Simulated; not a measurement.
# Ga3B2As5 and its competing phases

The calculation used DFT PBE, scalar-relativistic, plane waves, PAW. All cells share a 420 eV cutoff and Γ-centred k meshes spaced at most about 0.3 Å⁻¹ (2π included). No spin polarisation.

Energies over the elements count from the elements' standard structures at the same level, with no fitted energy shifts.

These are static total energies at zero pressure. The reference form of As is held partly by dispersion forces, which this level lacks.

The competitors are the elements and 4 reference phases of this chemical system (from databases or known types: B6As, BAs, Ga3As, GaAs), relaxed at the same level; other known phases may be missing.

The candidate was reached from: Ga and B ordered on zinc blende sites.

```cif
data_structure
_symmetry_space_group_name_H-M 'I-4m2'
_symmetry_Int_Tables_number 119
_cell_length_a 3.7600
_cell_length_b 3.7600
_cell_length_c 27.4546
_cell_angle_alpha 90.000
_cell_angle_beta 90.000
_cell_angle_gamma 90.000
_cell_volume 388.14
loop_
_atom_site_label
_atom_site_type_symbol
_atom_site_symmetry_multiplicity
_atom_site_Wyckoff_symbol
_atom_site_fract_x
_atom_site_fract_y
_atom_site_fract_z
_atom_site_occupancy
Ga1 Ga 4 e 0.50000 0.50000 0.38915 1
Ga2 Ga 2 b 0.50000 0.50000 0.00000 1
B1 B 4 e 0.50000 0.50000 0.20840 1
As1 As 4 f 0.50000 0.00000 0.33293 1
As2 As 4 f 0.00000 0.50000 0.44446 1
As3 As 2 c 0.00000 0.50000 0.25000 1
```

Question: Where does it stand against these competitors?

Answer: Not stable. Its formation energy is -0.055 eV/atom. The lowest competing mixture at this composition is this:

```
phase      space group             source  share of atoms  ΔE_f (eV/atom)
   As                -            element          0.1667         -0.0010
 B6As   R-3m (No. 166)  Materials Project          0.2333          -0.174
 GaAs  F-43m (No. 216)                COD          0.6000          -0.352
```

The lowest database cell of As (-0.0010) lies slightly below the reference, hence the non-zero entry.

The mixture lies at -0.252 eV/atom, and the candidate lies 197 meV/atom above it. The candidate matches no cell in the subsets of the Crystallography Open Database and the Materials Project at hand. It is metastable at best. Whether it is a true minimum wasn't tested by phonons.
